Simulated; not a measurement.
**Cu$_{2}$Te: from a first guess to the relaxed fluorite type**

First guess:

```
CELL_PARAMETERS angstrom
0.00000 3.04916 3.04916
3.04916 0.00000 3.04916
3.04916 3.04916 0.00000
ATOMIC_POSITIONS crystal
Te 0.00000 0.00000 0.00000
Cu 0.25000 0.25000 0.25000
Cu 0.75000 0.75000 0.75000
```

Method: DFT, PBE, PAW with the program's default frozen-core files, scalar-relativistic.

Cell and atoms relax within the symmetry of the start on a 9×9×9 k mesh with 0.08 eV Fermi–Dirac smearing.

The start is built from a prototype, known or not as a phase of this compound; the cutoff is 420 eV.

No spin–orbit coupling, which matters for the heavy atoms here.

**Question.** What is the pressure of the first guess?

**Answer.** 2.84 GPa.

**Question.** What does it relax to?

**Answer.** a = 6.175 Å, b = 6.175 Å, c = 6.175 Å, α = 90.00°, β = 90.00°, γ = 90.00° (conventional cell), 19.62 Å³ per atom:
```cif
data_structure
_symmetry_space_group_name_H-M 'Fm-3m'
_symmetry_Int_Tables_number 225
_cell_length_a 6.1748
_cell_length_b 6.1748
_cell_length_c 6.1748
_cell_angle_alpha 90.000
_cell_angle_beta 90.000
_cell_angle_gamma 90.000
_cell_volume 235.44
loop_
_atom_site_label
_atom_site_type_symbol
_atom_site_symmetry_multiplicity
_atom_site_Wyckoff_symbol
_atom_site_fract_x
_atom_site_fract_y
_atom_site_fract_z
_atom_site_occupancy
Te1 Te 4 a 0.00000 0.00000 0.00000 1
Cu1 Cu 8 c 0.25000 0.75000 0.75000 1
```

**Question.** How much energy does the relaxation release?

**Answer.** 6 meV/atom.

Timing: the run behind this (3 atoms in its input) took 13 s of wall time on one thread (processor not recorded). The program was a development build.
